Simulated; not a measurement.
## Calculated electric field gradients for LiFePO4

The cell is a diffraction structure from the COD, its atoms then relaxed with PBE in this cell.

```
Li Fe P O
1.0
    10.32440    0.00000    0.00000
     0.00000    6.00640    0.00000
     0.00000    0.00000    4.69010
Li Fe P O
4 4 4 16
Direct
  0.00000 0.00000 0.00000
  0.50000 0.00000 0.50000
  0.50000 0.50000 0.50000
  0.00000 0.50000 0.00000
  0.28177 0.25000 0.97441
  0.21823 0.75000 0.47441
  0.78177 0.25000 0.52559
  0.71823 0.75000 0.02559
  0.09432 0.25000 0.41993
  0.40568 0.75000 0.91993
  0.59432 0.25000 0.08007
  0.90568 0.75000 0.58007
  0.09442 0.25000 0.74717
  0.40558 0.75000 0.24717
  0.59442 0.25000 0.75283
  0.90558 0.75000 0.25283
  0.45582 0.25000 0.21057
  0.04418 0.75000 0.71057
  0.95582 0.25000 0.28943
  0.54418 0.75000 0.78943
  0.16633 0.04427 0.28585
  0.33367 0.95573 0.78585
  0.66633 0.45573 0.21415
  0.83367 0.54427 0.71415
  0.83367 0.95573 0.71415
  0.66633 0.04427 0.21415
  0.33367 0.54427 0.78585
  0.16633 0.45573 0.28585
```

Atom numbers follow the list; atoms alike are taken as one site, whose name carries the number of the first.

The numbers come from a DFT calculation (PBE+U (U = 4.0 eV on Fe d), plane waves and PAW, scalar-relativistic, collinear spin, 420 eV cutoff, Γ-centred 3×4×5 k-points, Fermi–Dirac smearing 0.02 eV). Start moments as typed (μB): 0 0 0 0 4 4 -4 -4 0 0 0 0 0 0 0 0 0 0 0 0 0 0 0 0 0 0 0 0 by atom.

V_zz is the principal component of the electric field gradient with the largest magnitude, η = (V_xx − V_yy)/V_zz and C_Q = eQV_zz/h.

⁶Li: I = 1, Q = -0.8080 mb; 17O: I = 5/2, Q = -25.58 mb. Nuclear quadrupole moments: year-2017 set (Pyykkö).

```tsv
site	atoms (order as listed)	first shell	V_zz (10²¹ V/m²)	η	C_Q (MHz)
Li	1, 2, 3, 4	6 O at 2.07–2.19 Å	0.082	0.66	-0.002
Fe	5, 6, 7, 8	6 O at 2.05–2.25 Å	17.18	0.45	–
P	9, 10, 11, 12	4 O at 1.53–1.57 Å	-1.58	0.53	–
O13	13, 14, 15, 16	1 P at 1.53 Å, 2 Li at 2.15 Å, 1 Fe at 2.21 Å	8.51	0.30	-5.26
O17	17, 18, 19, 20	1 P at 1.56 Å, 2 Li at 2.07 Å, 1 Fe at 2.11 Å	8.63	0.28	-5.34
O21	21, 22, 23, 24, 25, 26, …	1 P at 1.57 Å, 2 Fe at 2.05–2.25 Å, 1 Li at 2.19 Å	8.53	0.44	-5.28
```

At O13, O17 and O21 V_zz points along its shortest bond, to P (within 4°) in each case.

Fe, P have no stable isotope with a ground-state quadrupole moment in the table, so no C_Q is given.

The largest force is 0.3 eV/Å, so the atoms aren't at the calculated equilibrium and relaxing them would move these values. Runs of this kind can end above the lowest electronic state. With these PAW files V_zz is typically within 2 to 3 % of all-electron values, but misses above 10 % occur on Fe, Li. The magnetic order is the one that the run reached from its start moments, not necessarily the measured one; the program found signs of a lower order.

Time and hardware: the run behind this (28 atoms in its input) took 3.1 min of wall time on 4 threads of Intel Xeon Platinum 8259CL (Skylake/Cascade Lake), with a peak memory of 4.3 GiB. Launch command: `dft run input.yaml --threads 4 --pin off --max-ram 8192MiB --backend cpu --events-out ev --progress --plain --runs-dir out`. The host was shared with other jobs. The program was a development build.
